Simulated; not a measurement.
Structure search for HfZrS3

All numbers below come from an electronic-structure code, DFT PBE, scalar-relativistic, plane waves, PAW. All cells share a 420 eV cutoff and Γ-centred k meshes spaced at most about 0.3 Å⁻¹ (about 0.25 or finer for metals, 2π included). Spin is collinear in cells that carry moments; the others ran without spin or lost their moments.

The zero of energy is the elements' standard structures at the same level; no fitted shifts are applied.

These are static total energies at zero pressure. Only the structures computed here compete, so a lower one can exist. Weakly bound directions are ill-defined at this level, which has no dispersion term (P4/mmm at 21.9 Å³/atom), and this can change margins and order among such cells. These runs have no spin–orbit coupling, which can matter for Hf. The reference form of S is held partly by dispersion forces, which this level lacks. Another magnetic order may lie lower.

Invented guesses were relaxed alike, and ends that match in structure, energy and magnetic state were merged. ΔE counts from the first row. Coordination counts S atoms around Hf and Zr (those within 1.25 times the shortest such distance or 1.15 times the sum of covalent radii; the shortest distance is added where it is long for a bond). The ends were matched against large subsets of the Crystallography Open Database and the Materials Project, so a missing match doesn't prove that a structure is unreported.

```
#         reached from               type and space group  atoms  Å³/atom            coordination  ΔE (meV/atom)  gap on mesh (eV)           moments  in databases
1   CsHgCl3 type (R3m)                      R3m (No. 160)      5     27.0              Hf 3, Zr 6              0              0.00              none      no match
2          random cell                   P4/mmm (No. 123)      5     25.6              Hf 4, Zr 6             88              0.00              none      no match
3          random cell                   P4/mmm (No. 123)      5     21.9              Hf 4, Zr 8            184              0.00              none      no match
4          random cell                      P4mm (No. 99)      5     20.6              Hf 4, Zr 4            339              0.00              none      no match
5          random cell  cubic perovskite, Pm-3m (No. 221)      5     23.0  Hf 6, Zr 12 from 3.4 Å            418              0.00  parallel, 1.4 μB      no match
6  NdBRh3 type (Pm-3m)  cubic perovskite, Pm-3m (No. 221)      5     23.2  Hf 12 from 3.4 Å, Zr 6            640              0.00  parallel, 1.1 μB      no match
7  Tb3GaC type (Pm-3m)  cubic perovskite, Pm-3m (No. 221)      5     23.0  Hf 12 from 3.4 Å, Zr 6            651              0.00              none      no match
```

The lowest: Space group R3m (No. 160), trigonal, a = 6.965 Å, c = 9.656 Å. Around Zr lie 6 S at 2.57–2.58 Å and 1 Hf at 2.89 Å; around Hf lie 3 S at 2.41 Å and 1 Zr at 2.89 Å; around S lie 1 Hf at 2.41 Å and 2 Zr at 2.57–2.58 Å. Its energy over the elements is −1.02 eV/atom. A negative formation energy is needed for stability but isn't enough: competing phases decide. An observed structure of this formula, if there is one, may be missing.

```
CELL_PARAMETERS angstrom
3.48233 2.01052 3.21860
-3.48233 2.01052 3.21860
0.00000 -4.02105 3.21860
ATOMIC_POSITIONS crystal
Zr 0.55723 0.55723 0.55723
Hf 0.85688 0.85688 0.85688
S 0.55359 0.55359 0.05670
S 0.55359 0.05670 0.55359
S 0.05670 0.55359 0.55359
```

The second: Space group P4/mmm (No. 123), tetragonal, a = 5.113 Å, c = 4.898 Å. Zr has 6 S at 2.45–2.56 Å and 4 Hf at 3.62 Å; Hf is surrounded by 4 S at 2.56 Å and 4 Zr at 3.62 Å; S on a site of symmetry mmm is surrounded by 2 Hf at 2.56 Å and 2 Zr at 2.56 Å; S on a site of symmetry 4/mmm is surrounded by 2 Zr at 2.45 Å. Counting S atoms around Hf and Zr, the first has Hf 3, Zr 6 and the second has Hf 4, Zr 6. Cells relaxed within their symmetry can be saddle points. Some candidate types were left out of the draw beforehand, so a known form may be missing.
